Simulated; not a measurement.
The calculation used an electronic-structure code, DFT PBE, scalar-relativistic, plane waves, PAW, and for the lanthanide a 4f-in-core norm-conserving potential. All cells share a 660 eV cutoff and Γ-centred k meshes spaced at most about 0.3 Å⁻¹ (about 0.25 or finer for metals, 2π included). No spin polarisation.

Temperature and zero-point effects are left out.

**Question.** Order these relaxed structures of Na4PrF by energy, lowest first, with the energy over the lowest of them.
1.

```xyz
6
Lattice="1.7593 1.0157 15.9122 -1.7593 1.0157 15.9122 0.0000 -2.0315 15.9122" Properties=species:S:1:pos:R:3 pbc="T T T"
Na    0.0000    0.0000   43.0153
Na    0.0000    0.0000    4.7213
Na    0.0000    0.0000   30.4927
Na    0.0000    0.0000   17.2439
Pr    0.0000    0.0000   23.8683
F     0.0000    0.0000    0.0000
```

2.

```xyz
6
Lattice="7.3302 0.0000 0.0000 0.0000 7.3302 0.0000 0.0000 0.0000 3.4116" Properties=species:S:1:pos:R:3 pbc="T T T"
Na    2.1895    0.0000    1.7058
Na    5.1407    0.0000    1.7058
Na    0.0000    5.1407    1.7058
Na    0.0000    2.1895    1.7058
Pr    3.6651    3.6651    0.0000
F     0.0000    0.0000    1.7058
```

3.

```xyz
6
Lattice="3.4931 0.0000 0.0000 -1.7466 3.0251 0.0000 0.0000 0.0000 16.1141" Properties=species:S:1:pos:R:3 pbc="T T T"
Na    1.7466    1.0084    6.6360
Na    1.7466    1.0084    9.4781
Na    0.0000    2.0168   12.8816
Na    0.0000    2.0168    3.2325
Pr    1.7466    1.0084    0.0000
F     0.0000    2.0168    8.0571
```

**Answer.** 1 (0 meV/atom), 3 (21 meV/atom), 2 (172 meV/atom). Forms: cell 1 R-3m; cell 3 P-6m2; cell 2 P4/mmm. Counting Na or Pr atoms around F (for each partner element, those within 1.25 times its shortest distance or 1.15 times the sum of covalent radii, where it is the nearest in units of that sum or under 1.3): cell 1 has F 6; cell 3 has F 6; cell 2 has F 4. All come from invented guesses.

The k mesh leaves some 4 meV/atom of noise in the energy of each metallic cell. Cells relaxed within their symmetry can be saddle points. Some structure types and database cells were kept out of the candidates from the start, so a known form may be missing.

The lanthanide is trivalent by construction, without f bands, f moments or other valences.
